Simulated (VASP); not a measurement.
# Sn (Fd-3m) in VASP: further runs

Runs on Sn. Level: PBE. Tasks: relaxation of cell and atoms.

All numbers are computed with VASP 6.6.1; they aren't measurements. Logs are shortened: lines on timing, memory, paths and dates and some standing lists are left out, and cuts for length are marked.

## Step 1: The structure

The structure is cubic, space group Fd-3m (No. 227). The conventional cell has a = 6.467 Å, b = 6.467 Å, c = 6.467 Å, α = 90.00°, β = 90.00°, γ = 90.00°. Sn (site symmetry -43m) has 4 Sn at 2.80 Å as nearest neighbours.

The cell was built by a generator and needn't be a form met in nature.

## Step 2: Relaxation of cell and atoms, PBE

File INCAR:

```
SYSTEM = Sn
PREC = Accurate ; ENCUT = 600
EDIFF = 1E-6 ; ISMEAR = 0
SIGMA = 0.03 ; LREAL = .False.
LASPH = .True. ; NELM = 80
ALGO = Normal ; ISIF = 3
LWAVE = .False. ; LCHARG = .False.
GGA = PE ; IBRION = 2
NSW = 90 ; EDIFFG = -0.01
```

File KPOINTS:

```
Automatic mesh
0
Gamma
  10 10 10
  0 0 0
```

File POSCAR:

```
Sn
1.0
    0.0000000000      3.2333428000      3.2333428000
    3.2333428000      0.0000000000      3.2333428000
    3.2333428000      3.2333428000      0.0000000000
Sn
2
Direct
    0.0000000000      0.0000000000      0.0000000000
    0.2500000000      0.2500000000      0.2500000000
```

Potentials or basis: VASP PAW PBE potentials, release 64 (Sn_d).

Command:

```console
$ cat potpaw_PBE.64/Sn_d/POTCAR > POTCAR
$ mpirun -np 1 vasp_std > vasp.out
```

OUTCAR:

```text
SYSTEM = Sn
   PREC = Accurate
   ENCUT = 600
   EDIFF = 1E-6
   ISMEAR = 0
   LREAL = .False.
   LASPH = .True.
   NELM = 80
   ISIF = 3
   GGA = PE
   IBRION = 2
   NSW = 90
   EDIFFG = -0.01

 ion  position               nearest neighbor table
   1  0.000  0.000  0.000-   2 2.80   2 2.80   2 2.80   2 2.80
   2  0.250  0.250  0.250-   1 2.80   1 2.80   1 2.80   1 2.80

  LATTYP: Found a face centered cubic cell.
 ALAT       =     6.4666856000

  Lattice vectors:

 A1 = (   0.0000000000,   3.2333428000,   3.2333428000)
 A2 = (   3.2333428000,   0.0000000000,   3.2333428000)
 A3 = (   3.2333428000,   3.2333428000,   0.0000000000)

Analysis of symmetry for initial positions (statically):
=====================================================================
 Subroutine PRICEL returns:
 Original cell was already a primitive cell.

 Routine SETGRP: Setting up the symmetry group for a
 face centered cubic supercell.

 Subroutine GETGRP returns: Found 48 space group operations
 (whereof 24 operations were pure point group operations)
 out of a pool of 48 trial point group operations.

The static configuration has the point symmetry T_d .
 The point group associated with its full space group is O_h .

Analysis of symmetry for dynamics (positions and initial velocities):
=====================================================================
 Subroutine PRICEL returns:
 Original cell was already a primitive cell.

 Routine SETGRP: Setting up the symmetry group for a
 face centered cubic supercell.

 Subroutine GETGRP returns: Found 48 space group operations
 (whereof 24 operations were pure point group operations)
 out of a pool of 48 trial point group operations.

The dynamic configuration has the point symmetry T_d .
 The point group associated with its full space group is O_h .

 Subroutine INISYM returns: Found 48 space group operations
 (whereof 24 operations are pure point group operations),
 and found     1 'primitive' translations

----------------------------------------------------------------------------------------

                                     Primitive cell

  volume of cell :      67.6060

  direct lattice vectors                    reciprocal lattice vectors
     0.000000000  3.233342800  3.233342800    -0.154638723  0.154638723  0.154638723
     3.233342800  0.000000000  3.233342800     0.154638723 -0.154638723  0.154638723
     3.233342800  3.233342800  0.000000000     0.154638723  0.154638723 -0.154638723

  length of vectors
     4.572637240  4.572637240  4.572637240     0.267842124  0.267842124  0.267842124

  position of ions in fractional coordinates (direct lattice)
     0.000000000  0.000000000  0.000000000
     0.250000000  0.250000000  0.250000000

  ion indices of the primitive-cell ions
   primitive index   ion index
                 1           1
                 2           2

----------------------------------------------------------------------------------------

 KPOINTS: Automatic mesh

Automatic generation of k-mesh.
 Grid dimensions read from file:
 generate k-points for:   10   10   10

 Generating k-lattice:

  Cartesian coordinates                     Fractional coordinates (reciprocal lattice)
    -0.015463872  0.015463872  0.015463872     0.100000000  0.000000000  0.000000000
     0.015463872 -0.015463872  0.015463872     0.000000000  0.100000000  0.000000000
     0.015463872  0.015463872 -0.015463872     0.000000000  0.000000000  0.100000000

  Length of vectors
     0.026784212  0.026784212  0.026784212

  Shift w.r.t. Gamma in fractional coordinates (k-lattice)
     0.000000000  0.000000000  0.000000000

 Subroutine IBZKPT returns following result:
 ===========================================

 Found     47 irreducible k-points:

 Following reciprocal coordinates:
            Coordinates               Weight
  0.000000  0.000000  0.000000      1.000000
  0.100000  0.000000  0.000000      8.000000
  0.200000  0.000000  0.000000      8.000000
  0.300000  0.000000  0.000000      8.000000
  0.400000  0.000000  0.000000      8.000000
  0.500000  0.000000  0.000000      4.000000
[... 16 lines left out ...]
  0.300000  0.300000  0.000000      6.000000
  0.400000  0.300000  0.000000     24.000000
 [... further k-points ...]
   k-points           NKPTS =     47   k-points in BZ     NKDIM =     47   number of bands    NBANDS=     18
   number of dos      NEDOS =    301   number of ions     NIONS =      2
   total plane-waves  NPLWV =  64000
   dimension x,y,z NGX =    40 NGY =   40 NGZ =   40
   dimension x,y,z NGXF=    80 NGYF=   80 NGZF=   80
   ions per type =               2
   NGX,Y,Z   is equivalent  to a cutoff of  14.54, 14.54, 14.54 a.u.
   NGXF,Y,Z  is equivalent  to a cutoff of  29.09, 29.09, 29.09 a.u.
 SYSTEM =  Sn
   PREC   = accura    normal or accurate (medium, high low for compatibility)
   ISTART =      0    job   : 0-new  1-cont  2-samecut
   ICHARG =      2    charge: 1-file 2-atom 10-const
   ISPIN  =      1    spin polarized calculation?
   LNONCOLLINEAR =      F non collinear calculations
   LSORBIT =      F    spin-orbit coupling
   LASPH  =      T    aspherical Exc in radial PAW
   ENCUT  =  600.0 eV  44.10 Ry    6.64 a.u.   9.13  9.13  9.13*2*pi/ulx,y,z
   NELM   =     80;   NELMIN=  2; NELMDL= -5     # of ELM steps
   EDIFF  = 0.1E-05   stopping-criterion for ELM
   LREAL  =      F    real-space projection
   EDIFFG = -.1E-01   stopping-criterion for IOM
   NSW    =     90    number of steps for IOM
   IBRION =      2    ionic relax: 0-MD 1-quasi-New 2-CG
   NFREE  =      1    steps in history (QN), initial steepest desc. (CG)
   ISIF   =      3    stress and relaxation
   ISYM   =      2    0-nonsym 1-usesym 2-fastsym
   POTIM  = 0.5000    time-step for ionic-motion
   TEBEG  =    0.0;   TEEND  =   0.0 temperature during run
   PSTRESS=    0.0 pullay stress
   NELECT =      28.0000    total number of electrons
   NUPDOWN=      -1.0000    fix difference up-down
   EMIN   =  10.00;   EMAX   =-10.00  energy-range for DOS
   EFERMI =   0.00;   METHOD = LEGACY
   ISMEAR =     0;   SIGMA  =   0.03  broadening in eV -4-tet -1-fermi 0-gaus
   EFERMI_NEDOS =   21; number of points for ismear=-14 and -15
   IALGO  =     38    algorithm
   IMIX   =      4    mixing-type and parameters
     AMIX     =   0.40;   BMIX     =  1.00
     AMIX_MAG =   1.60;   BMIX_MAG =  1.00
  volume/ion in A,a.u.               =      33.80       228.11
  Fermi-wavevector in a.u.,A,eV,Ry     =   1.220298  2.306028 20.260793  1.489126
  Thomas-Fermi vector in A             =   2.355520
   LORBIT       =      0    0 simple, 1 ext, 2 COOP (PROOUT), +10 PAW based schemes
   GGA     = PE    functional components
   LHFCALC =     F    Hartree Fock is set to
   AEXX    =    0.0000 exact exchange contribution
   IVDW    =     0    specifies the selected vdW correction
   LEPSILON=     F    determine dielectric tensor
   LRPA    =     F    only Hartree local field effects (RPA)
 conjugate gradient relaxation of ions
 non-spin polarized calculation
 Gauss-broadening in eV      SIGMA  =   0.03
  energy-cutoff  :      600.00
  volume of cell :       67.61
 maximum number of plane-waves:      2279
 NGX is ok and might be reduce to    40
   NGX = 19   NGY = 19   NGZ = 19

--------------------------------------- Ionic step        1  -------------------------------------------

 number of electron      28.0000005 magnetization

 Free energy of the ion-electron system (eV)
  ---------------------------------------------------
  ext. energy  EPLUGINS =         0.00000000
  ---------------------------------------------------
  free energy    TOTEN  =        -7.62492869 eV

  energy without entropy =       -7.62485922  energy(sigma->0) =       -7.62489395

 E-fermi :   5.7694     XC(G=0):  -8.9215

 val. band max:        5.6428383595   @ k =   0.1000   0.0000   0.0000
 cond. band min:       5.7696118158   @ k =   0.5000   0.0000   0.0000
 fundamental gap:      0.1267734564
 Fermi energy:         5.7694430067

 k-point     1 :       0.0000    0.0000    0.0000
  band No.  band energies     occupation
      1     -15.9506      2.00000
      2     -15.9506      2.00000
      3     -15.9506      2.00000
      4     -15.8895      2.00000
      5     -15.8895      2.00000
      6     -15.5717      2.00000
[... 10 lines left out ...]
     17       7.9169      0.00000
     18       7.9169      0.00000
[... 541 lines left out ...]
 POSITION                                       TOTAL-FORCE (eV/Angst)
 -----------------------------------------------------------------------------------
      3.35709     -0.00000      3.35709        -0.000000     -0.000000     -0.000000
      1.67854      1.67854      1.67854         0.000000      0.000000      0.000000
 -----------------------------------------------------------------------------------
    total drift:                               -0.000000     -0.000000      0.000000

  FREE ENERGIE OF THE ION-ELECTRON SYSTEM (eV)
  ---------------------------------------------------
  free  energy   TOTEN  =        -7.6836553690 eV

  energy  without entropy=       -7.6832653539  energy(sigma->0) =       -7.68346036

--------------------------------------- Ionic step        3  -------------------------------------------

 number of electron      27.9999997 magnetization

 Free energy of the ion-electron system (eV)
  ---------------------------------------------------
  ext. energy  EPLUGINS =         0.00000000
  ---------------------------------------------------
  free energy    TOTEN  =        -7.68942399 eV

  energy without entropy =       -7.68897177  energy(sigma->0) =       -7.68919788

 E-fermi :   4.8066     XC(G=0):  -8.5549

 val. band max:        4.8038189170   @ k =   0.4000   0.0000   0.0000
 cond. band min:       4.9715235262   @ k =   0.0000   0.0000   0.0000
 fundamental gap:      0.1677046092
 Fermi energy:         4.8065944575

 k-point     1 :       0.0000    0.0000    0.0000
  band No.  band energies     occupation
      1     -16.6689      2.00000
      2     -16.6689      2.00000
      3     -16.6689      2.00000
      4     -16.6190      2.00000
      5     -16.6190      2.00000
      6     -16.3658      2.00000
[... 10 lines left out ...]
     17       7.0327      0.00000
     18       7.0327      0.00000
[... 505 lines left out ...]
 POSITION                                       TOTAL-FORCE (eV/Angst)
 -----------------------------------------------------------------------------------
      0.00000      0.00000      0.00000         0.000000      0.000000      0.000000
      1.66308      1.66308      1.66308        -0.000000     -0.000000     -0.000000
 -----------------------------------------------------------------------------------
    total drift:                               -0.000000     -0.000000      0.000000

  FREE ENERGIE OF THE ION-ELECTRON SYSTEM (eV)
  ---------------------------------------------------
  free  energy   TOTEN  =        -7.6894239949 eV

  energy  without entropy=       -7.6889717690  energy(sigma->0) =       -7.68919788

 reached required accuracy - stopping structural energy minimisation
```

Wall time 2.3 min (1 thread of Intel Xeon Platinum 8259CL at 2.50GHz (Skylake/Cascade Lake), shared host); peak memory 0.27 GiB.

What came out:

| Property | Result |
| --- | --- |
| Free energy | -7.6894 eV |
| Relaxed volume | 36.80 Å³/atom |
| Relaxed cell | a = 4.704 Å, b = 4.704 Å, c = 4.704 Å, α = 60.00°, β = 60.00°, γ = 60.00° |
| Space group after relaxing (to 0.05 Å) | Fd-3m (No. 227) |
| Energy gained by relaxing | 32.2 meV/atom |
| Ionic steps | 3 |
| Pressure after relaxing | 0.0 GPa |
| Band gap on the k mesh | none (metal or under the smearing width) |

Step by step:
```
step  energy change (eV)  largest force (eV/Å)  pressure (GPa)  volume (Å³)
   1              0.0000                0.0000            3.76        67.61
   2             -0.0587                0.0000           -0.90        75.67
   3             -0.0645                0.0000            0.00        73.60
```

Final structure:
```
Sn
1.0
     0.00000    3.32616    3.32616
     3.32616    0.00000    3.32616
     3.32616    3.32616    0.00000
Sn
2
Direct
  0.00000 0.00000 0.00000
  0.25000 0.25000 0.25000
```

Levels at points of the mesh, in eV from the Fermi level:
```csv
k point,band 12,band 13,band 14,band 15,band 16,band 17
"(0.00, 0.00, 0.00)",-1.06,0.16,0.16,0.16,2.23,2.23
"(0.50, 0.00, 0.00)",-5.96,-0.93,-0.93,-0.06,3.28,3.28
"(0.50, 0.50, 0.00)",-7.19,-2.15,-2.15,0.98,0.98,7.34
```

## Step 3: Relaxation of cell and atoms, PBE

This run uses another cell than the first one, of 36.80 Å³/atom, 1.089 times its volume.

File INCAR:

```
SYSTEM = Sn
PREC = Accurate ; ENCUT = 600
EDIFF = 1E-7 ; ISMEAR = 0
SIGMA = 0.03 ; LREAL = .False.
LASPH = .True. ; NELM = 80
ALGO = Normal ; ISIF = 3
LWAVE = .False. ; LCHARG = .False.
GGA = PE ; IBRION = 2
NSW = 90 ; EDIFFG = -0.005
```

KPOINTS is that of step 2.

File POSCAR:

```
Sn                                      
1.0
    0.0000000000      3.3261629196      3.3261629196
    3.3261629196     -0.0000000000      3.3261629196
    3.3261629196      3.3261629196      0.0000000000
  Sn            
     2
Direct
     0.0000000000000000    0.0000000000000000    0.0000000000000000
     0.2500000000000000    0.2500000000000000    0.2500000000000000
```

Potentials or basis: VASP PAW PBE potentials, release 64 (Sn_d).

Command:

```console
$ cat potpaw_PBE.64/Sn_d/POTCAR > POTCAR
$ mpirun -np 1 vasp_std > vasp.out
```

Wall time 92 s (1 thread of Intel Xeon Platinum 8259CL at 2.50GHz (Skylake/Cascade Lake), shared host); peak memory 0.27 GiB.

It converged, with:

* Free energy: -7.6903 eV
* Relaxed volume: 36.85 Å³/atom
* Relaxed cell: a = 4.706 Å, b = 4.706 Å, c = 4.706 Å, α = 60.00°, β = 60.00°, γ = 60.00°
* Space group after relaxing (to 0.05 Å): Fd-3m (No. 227)
* Energy gained by relaxing: 0.0 meV/atom
* Ionic steps: 2
* Pressure after relaxing: 0.0 GPa
* Band gap on the k mesh: none (metal or under the smearing width)

Final structure:
```xyz
2
Lattice="0.0000 3.3276 3.3276 3.3276 0.0000 3.3276 3.3276 3.3276 0.0000" Properties=species:S:1:pos:R:3 pbc="T T T"
Sn    3.3276    6.6553    3.3276
Sn    1.6638    1.6638    1.6638
```

Levels at points of the mesh, in eV from the Fermi level:
```csv
k point,band 11,band 12,band 13,band 14,band 15,band 16,band 17,band 18
"(0.00, 0.00, 0.00)",-10.04,-1.07,0.17,0.17,0.17,2.23,2.23,2.23
"(0.50, 0.00, 0.00)",-8.57,-5.95,-0.93,-0.93,-0.07,3.28,3.28,5.77
"(0.50, 0.50, 0.00)",-7.19,-7.19,-2.15,-2.15,0.98,0.98,7.33,7.33
```
